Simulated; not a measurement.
## BAs: strain and displacement

```yaml
crystal:
  lattice:
    - [0.00000, 2.30685, 2.30685]
    - [2.30685, 0.00000, 2.30685]
    - [2.30685, 2.30685, 0.00000]
  atoms:
    - { symbol: B, position: [0.00000, 0.00000, 0.00000] }
    - { symbol: As, position: [0.50000, 0.50000, 0.50000] }
```

Atoms are numbered in the order listed.

The structure comes from a relaxation in the same program, started in the rocksalt type, and has space group Fm-3m. Whether it is a known phase or the ground state wasn't checked.

Theory: DFT, PBE, all-electron PAW with datasets made for the crystal, scalar-relativistic.

Settings: a Γ-centred 14×14×14 k mesh, Fermi–Dirac smearing of 0.05 eV, cutoff 220 eV (chosen by the program for this cell), no spin polarisation.

The unchanged cell is at 0.00 GPa.

In a metal, stresses and small energies carry noise from the k mesh.

x, y and z are the Cartesian axes of the cell as listed; fractional coordinates follow a strain, and an engineering shear is twice the off-diagonal strain component.

**Question.** With this change (z strained by +4 % at fixed volume), what becomes of the energy and stress?

**Answer.** Energy change +8 meV/atom; stress change (xx, yy, zz, yz, xz, xy) 2.82, 2.82, -3.08, 0.00, 0.00, 0.00 GPa, compression positive.

**Question.** With this change (atom 1 (B) moved by (0.0693, 0.0693, 0.0693) Å), what becomes of the energy and stress and forces?

**Answer.** Energy change -2 meV/atom; stress change (xx, yy, zz, yz, xz, xy) 0.63, 0.63, 0.63, -0.32, -0.32, -0.32 GPa, compression positive; change of the force on B1 (0.036, 0.036, 0.036) eV/Å.

**Question.** What force constant does this one finite step give for B1 along its displacement (all its periodic images move with it)?

**Answer.** k = −ΔF·u/|u|² = -0.52 eV/Å², so the force pushes the atom further, a sign of instability along this zone-centre pattern.

Run times: 3 timed runs behind this (inputs of 2 atoms) took 6.2 to 14 s of wall time each, on one thread (processor not recorded). The program was a development build.
